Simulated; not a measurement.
**PbSb2S4 in 7 trial structures**

PbSb2S4 was placed in 7 structures, borrowed from other compounds or built from prototypes, and relaxed with PBEsol and then r2SCAN+rVV10, symmetry kept. Energies are static, from a final single point; gaps are the least over its mesh and special points. All cells are spin-unpolarised, without nuclear motion, and some may be hypothetical.

```tsv
start	ends in	volume (Å³/atom)	energy, r2SCAN+rVV10 (meV/atom)	gap, r2SCAN+rVV10 (eV)	shaken (PBEsol)
Al2ZnS4 type (No. 82)	I-4	33.15	316	0.03	falls 240 meV
Ti2NiS4 type (No. 12)	C2/m	27.48	0	unsettled	returns (7 atoms)
K2PdF4 type (No. 12)	Immm	25.36	48	0.14	returns (7 atoms)
Cu2HgI4 type (No. 121)	I-42m	24.90	194	metal	falls 180 meV
K2MgH4 type (No. 139)	I4/mmm	28.93	382	metal	falls 361 meV
Li2MnBr4 type (No. 65)	Cmmm	24.39	80	metal	falls 59 meV
K2PdCl4 type (No. 123)	P4/mmm	22.87	478	metal	falls 398 meV
```
Energies count from the lowest cell; the last column tells what a randomly displaced small cell does when relaxed without symmetry, which tests only the distortions that fit it.

Of the symmetric cells the lowest is the one started from Ti2NiS4 type (No. 12), which ends in C2/m (No. 12), 48 meV an atom below the next (K2PdF4 type (No. 12)). With PBEsol some shaken cells land within 15 meV an atom of the lowest symmetric one. Other structures, not tried here, could lie lower.

The cells shaken are PBEsol's, whose volumes can differ from those tabled by ten per cent. The falls are PBEsol's, in meV an atom on the shaken cell's own mesh; a cell that falls isn't a minimum, and its place in the table may change once it distorts.

The cells in order of energy (the first three):
- Ti2NiS4 type (No. 12): C2/m, 27.48 Å³ an atom. Sb is surrounded by 6 S at 2.63–2.94 Å; Pb is surrounded by 6 S at 2.95–2.98 Å; S is surrounded by 3 Sb at 2.63–2.72 Å and 1 Pb at 2.98 Å; S is surrounded by 3 Sb at 2.80–2.94 Å and 2 Pb at 2.95 Å.
- K2PdF4 type (No. 12): Immm, 25.36 Å³ an atom. Sb is surrounded by 6 S at 2.56–2.89 Å; Pb is surrounded by 8 S at 3.10 Å; S is surrounded by 3 Sb at 2.56–2.89 Å and 2 Pb at 3.10 Å.
- Li2MnBr4 type (No. 65): Cmmm, 24.39 Å³ an atom. Sb has 6 S at 2.69–2.83 Å; Pb has 6 S at 2.87–2.88 Å; S has 2 Sb at 2.69 Å and 2 Pb at 2.87 Å; S has 4 Sb at 2.83 Å and 1 Pb at 2.88 Å.

The lowest symmetric cell:
```yaml
crystal:
  lattice:
    - [7.93611, -1.96323, 0.28775]
    - [7.93611, 1.96323, 0.28775]
    - [-3.14628, 0.00000, 6.06001]
  atoms:
    - { symbol: Sb, position: [0.25437, 0.25437, 0.26451] }
    - { symbol: Sb, position: [0.74563, 0.74563, 0.73549] }
    - { symbol: Pb, position: [0.00000, 0.00000, 0.00000] }
    - { symbol: S, position: [0.14321, 0.14321, 0.45963] }
    - { symbol: S, position: [0.85679, 0.85679, 0.54037] }
    - { symbol: S, position: [0.36329, 0.36329, 0.00845] }
    - { symbol: S, position: [0.63671, 0.63671, 0.99155] }
```

Spin-orbit coupling is left out; in compounds of Pb, Bi, Tl or Hg it can lower a gap by up to about 1 eV, split its edges or invert the bands.

Wall-clock times with 7 atoms in the input: r2SCAN+rVV10 single point (7 runs), 15 to 58 s each; r2SCAN+rVV10 relaxation (7 runs), 59 s to 2.6 min each; PBEsol relaxation (14 runs), 28 s to 7.1 min each. They ran on 4 threads of various Arm Neoverse and Intel Xeon processors. Launch command: `dft run input.yaml --threads 4 --pin off --max-ram 4608MiB --backend cpu --events-out ev --progress --plain --runs-dir out`. This isn't a like-for-like benchmark. The hosts were shared, and the program was a development build.
